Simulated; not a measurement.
# What a trial cell of KAgW₆ relaxes into

Computed with an electronic-structure code, DFT PBE, scalar-relativistic, plane waves, PAW.

The start puts KAgW₆ on the sites of a reported ZrTiF6 cell (Fm-3m, No. 225), with K in place of Zr, Ag in place of Ti, W in place of F, at a guessed volume.

The final relaxation ran on this input, with the default PAW datasets:

```yaml
crystal:
  lattice:
    - [0.0, 4.6792411068, 4.6792411068]
    - [4.6792411068, 0.0, 4.6792411068]
    - [4.6792411068, 4.6792411068, 0.0]
  atoms:
    - { symbol: K, position: [0.0, 0.0, 0.0] }
    - { symbol: Ag, position: [0.5, 0.5, 0.5] }
    - { symbol: W, position: [0.2301959061, 0.2301959061, 0.7698040939] }
    - { symbol: W, position: [0.7698040939, 0.7698040939, 0.2301959061] }
    - { symbol: W, position: [0.7698040939, 0.2301959061, 0.2301959061] }
    - { symbol: W, position: [0.2301959061, 0.7698040939, 0.7698040939] }
    - { symbol: W, position: [0.2301959061, 0.7698040939, 0.2301959061] }
    - { symbol: W, position: [0.7698040939, 0.2301959061, 0.7698040939] }
basis:
  ecutwfc: 420
kpoints:
  mp_grid: { grid: [8, 8, 8] }
hamiltonian:
  xc: pbe
scf:
  occupations: { method: gaussian, width: 0.1 }
output:
  forces: true
  stress: true
  eigenvalues: true
relax:
  adjacent_minimum: "off"
  f_tol: 0.01
  max_steps: 80
  cell: { stress_tol: 0.05 }
```

Launched as:

```bash
dft run input.yaml --threads 1 --pin off --max-ram 2560MiB --backend cpu --events-out ev --progress --plain --runs-dir out
```

The run took 77 s on 1 thread of Arm Neoverse V1 (shared host), peak memory 0.64 GiB.

The program printed at the end:

```
SCF converged after 5 iterations
Free energy (F): -71401.321954 eV
Harris-Foulkes:  -71401.321954 eV  (|F-HF|=2.91e-11)
Internal energy: -71401.237290 eV  (E = F + TS)
E sigma→0 (E₀):  -71401.279622 eV
Entropy (-TS):   -0.084664 eV (-10.583 meV/atom)
Fermi energy:    11.361875 eV
--- Per-component energies (eV) ---
  E_band       = -1849.671233
  E_kinetic    = 3476.246076
  E_local      = -12578.131849  (includes V_loc(G=0)·N_el)
  E_nonlocal   = 112.661300
  E_hartree    = 5070.368364
  E_xc         = -1904.425746
  E_vxc        = -1810.647188  (∫ρ·V_xc dr)
  E_paw        = -56059.967211  (= ΣΔE_a)
  E_vpaw       = -1190.536360  (= ΣTr[D̂ρ^β])
  E_aug_tail   = -0.000091  (compensation charges beyond the density's cutoff)
  E_ewald      = -9517.988135
  E_smearing   = -0.084664  (= −TS)
  E_closure    =  0.000000  (closes the sum)
  Σ components = -71401.321954   (vs F -71401.321954, Δ=0.00e0)
--- Forces (eV/Å), atoms counted from 1 ---
  atom   1  K      0.00000000     0.00000000     0.00000000
  atom   2  Ag     0.00000000     0.00000000     0.00000000
  atom   3  W      0.00000000     0.00000000    -0.00134173
  atom   4  W      0.00000000     0.00000000     0.00134173
  atom   5  W     -0.00134173     0.00000000     0.00000000
  atom   6  W      0.00134173     0.00000000     0.00000000
  atom   7  W      0.00000000    -0.00134173     0.00000000
  atom   8  W      0.00000000     0.00134173     0.00000000
  max |Σ_I F_I| component: 1.04e-17 eV/Å
--- Stress (GPa, compression-positive) ---
        0.040563       0.000000       0.000000
        0.000000       0.040563       0.000000
        0.000000       0.000000       0.040563
  P = ⅓ Tr σ = 0.0406 GPa (0.406 kbar)
--- Relaxed structure (2 steps of the walk, 2 accepted, 1 SCFs on fresh bases) ---
  F+E_penalty+E_count = -71401.32195408 eV   max|allowed force component| = 1.342e-3 eV/Å   (the final SCF, on the basis selected at the relaxed cell)
  cell:  # Å, volume = 204.6735 Å³
    - [0.000000, 4.677465, 4.677465]
    - [4.677465, 0.000000, 4.677465]
    - [4.677465, 4.677465, 0.0]
  atoms:
    - { symbol: K, position: [0.000000, 0.000000, 0.000000] }
    - { symbol: Ag, position: [0.5, 0.5, 0.5] }
    - { symbol: W, position: [0.230259, 0.230259, 0.769741] }
    - { symbol: W, position: [0.769741, 0.769741, 0.230259] }
    - { symbol: W, position: [0.769741, 0.230259, 0.230259] }
    - { symbol: W, position: [0.230259, 0.769741, 0.769741] }
    - { symbol: W, position: [0.230259, 0.769741, 0.230259] }
    - { symbol: W, position: [0.769741, 0.230259, 0.769741] }
```

Total energies depend on the potentials used, so only differences within one code and one set of settings carry meaning.

The result has space group Fm-3m (No. 225). K is coordinated by 6 W at 2.15 Å; Ag has 6 W at 2.52 Å; W is coordinated by 1 K at 2.15 Å and 1 Ag at 2.52 Å.

Against the elements it lies at 4.50 eV/atom. Energies over the elements count from the elements' standard structures at the same level, with no empirical corrections.

For metals, differences of a few meV/atom aren't resolved. Spin–orbit coupling is left out.

Symmetry constrained the relaxation, so the result can be a saddle point.